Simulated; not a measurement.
Input, command and steps of a relaxation.

```yaml
crystal:
  lattice:
    - [19.8, 0.0, 0.0]
    - [0.0, 9.7, 0.0]
    - [0.0, 0.0, 3.8973775195]
  atoms:
    - { symbol: Ga, position: [0.3542106774, 0.4802769348, 1.0] }
    - { symbol: Ga, position: [0.524676735, 0.4802769348, 0.5] }
    - { symbol: Ga, position: [0.6951427926, 0.4802769348, 0.0], spin: -1.0 }
    - { symbol: P, position: [0.2973886582, 0.5197230652, 0.5], spin: 1.0 }
    - { symbol: P, position: [0.4678547158, 0.5197230652, 1.0] }
    - { symbol: P, position: [0.6383207734, 0.5197230652, 0.5] }
    - { symbol: H, position: [0.7733136071, 0.5074102203, 0.0] }
    - { symbol: H, position: [0.2266863929, 0.4951821318, 0.5] }
basis:
  ecutwfc: 420
kpoints:
  mp_grid: { grid: [1, 1, 14] }
hamiltonian:
  xc: pbe
scf:
  occupations: { method: gaussian, width: 0.05 }
output:
  forces: true
  stress: true
  eigenvalues: true
  populations: true
  write_density: true
  write_potential: true
  elf: true
  volumetric_format: npy
magnetization:
  spin_polarized: true
relax:
  adjacent_minimum: "off"
  f_tol: 0.02
  max_steps: 45
  cell: { fix: [a, b, alpha, beta, gamma], stress_tol: 0.03 }
```

```bash
dft run input.yaml --threads 4 --pin off --max-ram 11264MiB --backend cpu --events-out ev --progress --plain --runs-dir out
```

These are results of DFT PBE, scalar-relativistic, plane waves, PAW, not measurements.

Of 23 frames 10 are shown, positions in Å and forces in eV/Å; the SCF threshold varies from step to step. Steps run on the plane waves of an earlier cell, with a Pulay correction in the pressure. The basis is chosen afresh for the last frame, the zero of the energies, and at times for earlier ones too; energy and pressure can step there, also at an unchanged geometry. Where two frames share a geometry here, they differ by under 2 meV/atom and 0.3 GPa.

```xyz
8
Lattice="19.8000 0.0000 0.0000 0.0000 9.7000 0.0000 0.0000 0.0000 3.8974" Properties=species:S:1:pos:R:3:forces:R:3 pbc="T T T" step=1 free_energy_over_end_meV_per_atom=54.48 pressure_GPa=-0.11
Ga    7.0134    4.6587    3.8974   -0.4499   -0.1520    0.0000
Ga   10.3886    4.6587    1.9487   -0.0513    0.0157    0.0000
Ga   13.7638    4.6587    0.0000    0.1257    0.4146    0.0000
P     5.8883    5.0413    1.9487    0.4279    0.4561    0.0000
P     9.2635    5.0413    3.8974   -0.0548    0.0460    0.0000
P    12.6388    5.0413    1.9487   -0.0357   -0.1672    0.0000
H    15.3116    4.9219    0.0000   -0.0701   -0.2706    0.0000
H     4.4884    4.8033    1.9487    0.1083   -0.3426    0.0000
8
Lattice="19.8000 0.0000 0.0000 0.0000 9.7000 0.0000 0.0000 0.0000 3.8790" Properties=species:S:1:pos:R:3:forces:R:3 pbc="T T T" step=3 free_energy_over_end_meV_per_atom=26.97 pressure_GPa=-0.03
Ga    6.9533    4.6904    3.8790    0.3532   -0.1008    0.0000
Ga   10.3395    4.7432    1.9395    0.0300    0.1084    0.0000
Ga   13.7592    4.7600    0.0000    0.0405    0.0181    0.0000
P     5.8983    5.2602    1.9395   -0.8638   -0.1590    0.0000
P     9.1965    5.1178    3.8790    0.0798   -0.0112    0.0000
P    12.6009    5.0585    1.9395    0.0588   -0.0463    0.0000
H    15.3281    4.7299    0.0000   -0.1583   -0.0451    0.0000
H     4.6806    4.4652    1.9395    0.4597    0.2358    0.0000
8
Lattice="19.8000 0.0000 0.0000 0.0000 9.7000 0.0000 0.0000 0.0000 3.8597" Properties=species:S:1:pos:R:3:forces:R:3 pbc="T T T" step=6 free_energy_over_end_meV_per_atom=11.62 pressure_GPa=-0.05
Ga    7.0411    4.8640    3.8597    0.0358    0.0210    0.0000
Ga   10.3225    5.1586    1.9299   -0.0366    0.0791    0.0000
Ga   13.6790    4.6209    0.0000    0.0155   -0.0243    0.0000
P     5.7815    5.1161    1.9299    0.1239    0.1434    0.0000
P     9.1952    5.6852    3.8597   -0.0730   -0.0462    0.0000
P    12.6011    5.1611    1.9299    0.0631   -0.0032    0.0000
H    15.1968    4.2454    0.0000   -0.0902   -0.0090    0.0000
H     4.9391    3.9739    1.9299   -0.0385   -0.1607    0.0000
8
Lattice="19.8000 0.0000 0.0000 0.0000 9.7000 0.0000 0.0000 0.0000 3.8573" Properties=species:S:1:pos:R:3:forces:R:3 pbc="T T T" step=8 free_energy_over_end_meV_per_atom=10.04 pressure_GPa=-0.01
Ga    7.0729    4.8819    3.8573   -0.0594    0.0030    0.0000
Ga   10.3077    5.2166    1.9286    0.0632    0.0758    0.0000
Ga   13.6398    4.6023    0.0000    0.0286   -0.0264    0.0000
P     5.8038    5.0898    1.9286    0.0733    0.0807    0.0000
P     9.1935    5.7604    3.8573   -0.0594   -0.0115    0.0000
P    12.5881    5.1986    1.9286    0.0416   -0.0070    0.0000
H    15.1409    4.1658    0.0000   -0.0810   -0.0089    0.0000
H     5.0096    3.9098    1.9286   -0.0068   -0.1057    0.0000
8
Lattice="19.8000 0.0000 0.0000 0.0000 9.7000 0.0000 0.0000 0.0000 3.8458" Properties=species:S:1:pos:R:3:forces:R:3 pbc="T T T" step=11 free_energy_over_end_meV_per_atom=5.26 pressure_GPa=-0.11
Ga    7.1417    4.9318    3.8458    0.0057    0.0775    0.0000
Ga   10.3193    5.5072    1.9229   -0.0047    0.0176    0.0000
Ga   13.4971    4.5237    0.0000    0.1286    0.0627    0.0000
P     5.8353    4.9705    1.9229    0.0172   -0.1754    0.0000
P     9.1711    6.0317    3.8458   -0.0922   -0.0446    0.0000
P    12.6019    5.3974    1.9229    0.1002   -0.1106    0.0000
H    14.9070    3.8178    0.0000   -0.2296    0.0396    0.0000
H     5.2829    3.6451    1.9229    0.0749    0.1332    0.0000
8
Lattice="19.8000 0.0000 0.0000 0.0000 9.7000 0.0000 0.0000 0.0000 3.8466" Properties=species:S:1:pos:R:3:forces:R:3 pbc="T T T" step=13 free_energy_over_end_meV_per_atom=2.28 pressure_GPa=-0.05
Ga    7.2114    4.9640    3.8466    0.0786    0.0175    0.0000
Ga   10.3299    5.6787    1.9233   -0.0090    0.0012    0.0000
Ga   13.3884    4.5162    0.0000   -0.0842    0.1065    0.0000
P     5.9191    4.8688    1.9233    0.0164    0.0844    0.0000
P     9.1669    6.1896    3.8466   -0.0699   -0.0195    0.0000
P    12.6122    5.5037    1.9233    0.0400   -0.0646    0.0000
H    14.6413    3.5923    0.0000    0.0256   -0.0498    0.0000
H     5.4873    3.5118    1.9233    0.0026   -0.0757    0.0000
8
Lattice="19.8000 0.0000 0.0000 0.0000 9.7000 0.0000 0.0000 0.0000 3.8250" Properties=species:S:1:pos:R:3:forces:R:3 pbc="T T T" step=16 free_energy_over_end_meV_per_atom=0.84 pressure_GPa=0.04
Ga    7.3058    4.9866    3.8250   -0.0802    0.0104    0.0000
Ga   10.3138    5.8292    1.9125    0.0176    0.0156    0.0000
Ga   13.2642    4.4942    0.0000    0.0814   -0.1184    0.0000
P     6.0100    4.7915    1.9125    0.0261   -0.0009    0.0000
P     9.1403    6.3636    3.8250    0.0706    0.0328    0.0000
P    12.5859    5.5438    1.9125   -0.0551    0.0697    0.0000
H    14.4054    3.4229    0.0000   -0.0470    0.0398    0.0000
H     5.7310    3.3933    1.9125   -0.0133   -0.0490    0.0000
8
Lattice="19.8000 0.0000 0.0000 0.0000 9.7000 0.0000 0.0000 0.0000 3.8264" Properties=species:S:1:pos:R:3:forces:R:3 pbc="T T T" step=18 free_energy_over_end_meV_per_atom=0.20 pressure_GPa=-0.01
Ga    7.3436    5.0259    3.8264    0.0029   -0.0050    0.0000
Ga   10.3039    5.9332    1.9132    0.0412   -0.0381    0.0000
Ga   13.1939    4.4652    0.0000   -0.0361   -0.0027    0.0000
P     6.0658    4.7279    1.9132    0.0011    0.0000    0.0000
P     9.1334    6.4770    3.8264   -0.0304    0.0167    0.0000
P    12.5656    5.5651    1.9132    0.0264   -0.0125    0.0000
H    14.2590    3.3211    0.0000   -0.0201    0.0311    0.0000
H     5.8912    3.3098    1.9132    0.0150    0.0106    0.0000
8
Lattice="19.8000 0.0000 0.0000 0.0000 9.7000 0.0000 0.0000 0.0000 3.8270" Properties=species:S:1:pos:R:3:forces:R:3 pbc="T T T" step=21 free_energy_over_end_meV_per_atom=-0.09 pressure_GPa=-0.02
Ga    7.3963    5.0417    3.8270    0.0089    0.0099    0.0000
Ga   10.3090    6.0103    1.9135   -0.0149   -0.0007    0.0000
Ga   13.0957    4.4504    0.0000    0.0107    0.0071    0.0000
P     6.1327    4.6768    1.9135    0.0056   -0.0202    0.0000
P     9.1307    6.5614    3.8270   -0.0029   -0.0098    0.0000
P    12.5638    5.6043    1.9135   -0.0003   -0.0103    0.0000
H    14.0716    3.2309    0.0000   -0.0095    0.0028    0.0000
H     6.0565    3.2493    1.9135    0.0025    0.0211    0.0000
8
Lattice="19.8000 0.0000 0.0000 0.0000 9.7000 0.0000 0.0000 0.0000 3.8265" Properties=species:S:1:pos:R:3:forces:R:3 pbc="T T T" step=23 free_energy_over_end_meV_per_atom=0.00 pressure_GPa=-0.01
Ga    7.4129    5.0468    3.8265   -0.0060   -0.0004    0.0000
Ga   10.3047    6.0281    1.9132    0.0035    0.0019    0.0000
Ga   13.0758    4.4468    0.0000    0.0010   -0.0015    0.0000
P     6.1543    4.6643    1.9132    0.0057    0.0061    0.0000
P     9.1290    6.5856    3.8265   -0.0059   -0.0035    0.0000
P    12.5569    5.6066    1.9132    0.0005   -0.0029    0.0000
H    14.0288    3.2096    0.0000   -0.0016    0.0027    0.0000
H     6.0940    3.2372    1.9132    0.0028   -0.0022    0.0000
```

Time: 9.6 min on 4 threads of Arm Neoverse V2, with other jobs on the host, peak memory 1.3 GiB.